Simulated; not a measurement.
## Two states of VO

```
CELL_PARAMETERS angstrom
2.15697 2.15697 0.00000
-2.15697 2.15697 0.00000
0.00000 0.00000 4.31395
ATOMIC_POSITIONS crystal
V 0.00000 0.00000 0.00000
V 0.50000 0.50000 0.50000
O 0.00000 0.00000 0.50000
O 0.50000 0.50000 0.00000
```

Single point with PBE, with U_eff = 5.07 eV on V d (all-electron-ortho-atomic projectors). Cutoff 420 eV, PAW datasets, 7×7×5 Γ-centred k mesh, fermi-dirac filling (width 0.1 eV).

State A: V1 up, V2 up (collinear spin). State B: V1 up, V2 down (collinear spin).

Task: Which state is lower, and how do they differ?

Result: State B is lower by 104.1 meV an atom at zero smearing.

```csv
state,free energy (meV/atom),largest moment in a small sphere (μB),net moment (μB/cell),gap on mesh (eV),pressure (GPa),largest force (eV/Å)
A,104.1,2.30,6.00,2.24,22.5,0.00
B,0.0,2.25,0.00,3.09,17.3,0.00
```

Origin: a known structure type with other elements, at an estimated volume, so it need not be a known compound. Caveats: atoms or cell far from equilibrium; an odd or shifted mesh can miss the band edges, so this level's true gap may be smaller.

Run times: of two timed runs behind this (inputs of 4 atoms), the shorter took 12 s of wall time and the longer 13 s, on one thread (processor not recorded). The program was a development build.
